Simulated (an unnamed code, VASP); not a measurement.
**CaS: VASP beside the unnamed code**

INCAR

```
SYSTEM = CaS
  PREC = Accurate
  ENCUT = 520
  EDIFF = 1E-7
  ISMEAR = -1
  SIGMA = 0.02
  LREAL = .False.
  LASPH = .True.
  NELM = 100
  ALGO = Fast
  ISIF = 2
  LWAVE = .False.
  LCHARG = .False.
  GGA = PE
  NBANDS = 15
```

File KPOINTS:

```
regular mesh
0
Gamma
  8 8 8
  0 0 0
```

Contents of POSCAR:

```
CaS
1.0
    3.4591334014      0.0000000000      0.0000000000
    0.0000000000      3.4591334014      0.0000000000
    0.0000000000      0.0000000000      3.4591334014
Ca S
1 1
Direct
    0.0000000000      0.0000000000      0.0000000000
    0.5000000000      0.5000000000      0.5000000000
```

Input for the unnamed code:

```yaml
crystal:
  lattice:
    - [3.4591334014, 0.0, 0.0]
    - [0.0, 3.4591334014, 0.0]
    - [0.0, 0.0, 3.4591334014]
  atoms:
    - { symbol: Ca, position: [0.0, 0.0, 0.0] }
    - { symbol: S, position: [0.5, 0.5, 0.5] }
kpoints:
  mp_grid: { grid: [8, 8, 8] }
  band_path:
    path:
      - [0.0, 0.0, 0.0]
      - [0.0, 0.5, 0.0]
      - [0.5, 0.5, 0.0]
      - [0.5, 0.5, 0.5]
      - [0.0, 0.5, 0.5]
    npoints: 1
hamiltonian:
  xc: pbe
scf:
  occupations: { method: fermi_dirac, width: 0.02 }
  n_extra_bands: 4
output:
  forces: true
  stress: true
  eigenvalues: true
```

Change from the starting cell: hydrostatic strain -0.5%.

Alike in both runs: task single point; functional PBE; k mesh 8 × 8 × 8; occupations fermi-dirac, width 0.02 eV; no spin polarisation.

```csv
,VASP,unnamed code
version,VASP 6.6.1,unnamed code
potentials or method,"VASP PAW PBE potentials, release 64 (Ca_sv, S)","plane waves, PAW"
plane-wave cutoff (eV),520,420
valence electrons in the cell,16,16
```

VASP gave:

| Quantity | Value |
| --- | --- |
| gap on the k mesh at the Fermi level (eV) | 1.32 |
| pressure (GPa) | 1.7 |

Which values does the unnamed code return?

gap on the k mesh at the Fermi level (eV): 1.32; pressure (GPa): 1.6.

A k mesh can miss the band edges.

How long it took:

- unnamed code: 1.2 s of wall time on 4 threads (processor not recorded), started by `dft run input.yaml --threads 4 --pin off --max-ram 3686MiB --backend cpu --events-out ev --progress --plain --runs-dir out`.

Each time is that of a single run on a shared host, so it is rough. A run may also have computed things that aren't shown. The unnamed code was a development build.
